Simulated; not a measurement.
Recipe of this trial structure of HfS5: random cell by space group and Wyckoff sites (Cmmm, No. 65). The dimensions are guesses.

```
Hf S
1.0
     3.46835   -4.47395    0.00000
     3.46835    4.47395    0.00000
     0.00000    0.00000    5.40834
Hf S
1 5
Direct
  0.50000 0.50000 0.50000
  0.50000 0.50000 0.84065
  0.50000 0.50000 0.15935
  0.25338 0.25338 0.00000
  0.74662 0.74662 0.00000
  0.00000 0.00000 0.00000
```

These are results of an electronic-structure code, DFT PBE, scalar-relativistic, plane waves, PAW, not measurements. Cutoff 420 eV, Gaussian smearing, Γ-centred meshes. Cell and atoms relax first on a coarse mesh and then on a finer one. In between, the cell is made exact in the group found at 0.06 Å. In metals the finer mesh still leaves noise of several meV/atom or more. The steps can't lower the symmetry of their start. No spin polarisation.

A guess keeps its type if space group and coordination stay and the shape of the cell changes little (axis ratios within about 15 %, angles within 6°); the volume may change.

Question: Does this structure survive the relaxation?

Answer: It doesn't keep its type. The symmetry stays Cmmm (No. 65). The volume per atom grows by 24.5 %, from 28.0 to 34.8 Å³. The shortest distance goes from 1.72 Å (S–S) to 1.98 Å (S–S). Counting neighbours within 15 % of an atom's shortest distance, the start has Hf 2, S 2/3/4 and the end Hf 2, S 1/2. In detail, at the end around Hf lie 2 S at 2.33 Å; around S on a site of symmetry mm2 lie 1 Hf at 2.33 Å and 2 S at 2.72 Å; S on a site of symmetry m2m has 1 S at 1.98 Å and 2 S at 2.72 Å; 1 more site not described.

Space group Cmmm (No. 65). a = 6.309 Å, b = 8.144 Å, c = 8.135 Å, α = 90.00°, β = 90.00°, γ = 90.00°
```tsv
atom	site	symmetry	x	y	z
Hf	2c	mmm	0.5000	0.0000	0.5000
S	4l	mm2	0.5000	0.0000	0.7861
S	4i	m2m	0.5000	0.7425	0.0000
S	2a	mmm	0.0000	0.0000	0.0000
```

The last run used an 8×8×6 mesh (in the run's order of axes) for its 6-atom cell and Gaussian smearing of 0.10 eV. No dispersion correction is applied, so the spacing and binding between layers, chains or molecules are poorly described. These runs have no spin–orbit coupling, which can matter for Hf. Symmetry constrained the relaxation, so the result can be a saddle point. Another cell of HfS5 relaxed alike, in I4/m, lies 0.85 eV/atom lower, so this cell isn't the stable form at this level.

In counts of neighbours, a slash parts the counts of unlike sites.

Wall times with 6 atoms in the input, where recorded: PBE single point, 18 s; PBE cell relaxation (3 runs), 2.9 to 8.2 min each. They ran on one thread of Intel Xeon at 2.5 GHz (Skylake/Cascade Lake). Launch command: `dft run input.yaml --threads 1 --pin off --max-ram 2560MiB --backend cpu --events-out ev --progress --plain --runs-dir out`. Each time covers all that its run computed. The hosts were shared, and the program was a development build.
